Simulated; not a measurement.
The system is PaCl4.

```
Pa Cl
1.0
    -4.17596    4.17596    3.76299
     4.17596   -4.17596    3.76299
     4.17596    4.17596   -3.76299
Pa Cl
2 8
Direct
  0.00000 0.00000 0.00000
  0.75000 0.25000 0.50000
  0.23860 0.92610 0.31250
  0.61360 0.92610 0.68750
  0.67610 0.86360 0.18750
  0.67610 0.48860 0.81250
  0.13640 0.32390 0.81250
  0.51140 0.32390 0.18750
  0.07390 0.38640 0.31250
  0.07390 0.76140 0.68750
```

The cell was built by a generator and needn't be a form met in nature.

| Item | Value |
| --- | --- |
| Program | unnamed code |
| Task | single point |
| Functional | PBE |
| Potentials or basis | built-in PAW |
| Cutoff | 420 eV (not typed: the program's choice for these potentials) |
| k mesh | 5 × 5 × 5 |
| Occupations | fermi-dirac, width 0.05 eV |
| Spin | no spin polarisation |

On this cell: pressure 1.3 GPa; largest force 0.028 eV/Å; band gap on the k mesh none (metal or under the smearing width).

The same run follows on a disturbed copy (atoms moved at random, drawn with an rms of 0.05 Å):

```
CELL_PARAMETERS angstrom
-4.17596 4.17596 3.76299
4.17596 -4.17596 3.76299
4.17596 4.17596 -3.76299
ATOMIC_POSITIONS crystal
Pa 0.00360 0.00244 0.00432
Pa 0.75535 0.24242 0.49047
Cl 0.24362 0.92952 0.31589
Cl 0.61429 0.91849 0.68194
Cl 0.66922 0.86447 0.18396
Cl 0.67079 0.48632 0.80855
Cl 0.13358 0.31616 0.80608
Cl 0.51226 0.32934 0.18370
Cl 0.07812 0.38373 0.31488
Cl 0.06671 0.75360 0.68039
```

Question: What does the disturbed cell give?

Answer: The energy (extrapolated to zero smearing) moves by +9.6 meV/atom; pressure 1.4 GPa; largest force 1.330 eV/Å; band gap on the k mesh none (metal or under the smearing width).

Forces on the atoms (eV/Å):
```
Pa  -0.677 -0.135 -0.107
Pa   1.275 -0.350 -0.136
Cl  -0.032 -0.057 -0.010
Cl   0.058  0.042  0.086
Cl  -0.653 -0.001 -0.154
Cl  -0.264  0.092  0.246
Cl   0.036  0.140  0.076
Cl  -0.060  0.232 -0.214
Cl   0.178 -0.036  0.169
Cl   0.138  0.073  0.044
```

Stress tensor (GPa, compression positive):
```
1.82 0.03 0.13
0.03 1.15 0.07
0.13 0.07 1.21
```

Caveats: spin-orbit coupling is left out, which moves the levels of the heavy elements.

Of two timed runs behind this (PBE single point; inputs of 10 atoms), the shorter needed 6.6 s of wall time and the longer 32 s, on 4 threads of Arm Neoverse V1. Launch command: `dft run input.yaml --threads 4 --pin off --max-ram 10240MiB --backend cpu --events-out ev --progress --plain --runs-dir out`. The hosts were shared, so the times are rough. The program was a development build.
